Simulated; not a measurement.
# Is this Rb2Ir structure a true minimum?

These are results of DFT PBE, scalar-relativistic, plane waves, PAW, not measurements. Cutoff 420 eV; k points 10×10×10 on the computed 3-atom cell (Γ-centred); Gaussian smearing, width 0.10 eV; no spin polarisation.

The cell below (3 atoms, Fm-3m (No. 225)) is relaxed within its symmetry. It is a trial structure, and others of Rb2Ir can lie lower.

```xyz
3
Lattice="0.0000 4.0309 4.0309 4.0309 0.0000 4.0309 4.0309 4.0309 0.0000" Properties=species:S:1:pos:R:3 pbc="T T T"
Rb    2.0154    2.0154    2.0154
Rb    6.0463    6.0463    6.0463
Ir    0.0000    0.0000    0.0000
```

For the test a repeat of it with 6 atoms was strained at random by about 1.5 %, the atoms were moved at random (σ = 0.05 Å), and all was relaxed without symmetry on a coarse k mesh with 0.1 eV smearing.

The k mesh leaves about 4 meV/atom of noise in metals. Spin–orbit coupling is left out.

Q: Is the structure stable against such a distortion?

A: It returns to Fm-3m (No. 225), within 1 meV/atom of the start's energy. So it is a local minimum, stable against the distortions that fit this cell and this draw; softer or longer ones aren't excluded.

Cost: 3 runs of about 16 core-minutes in all, on Arm Neoverse V1 (shared hosts).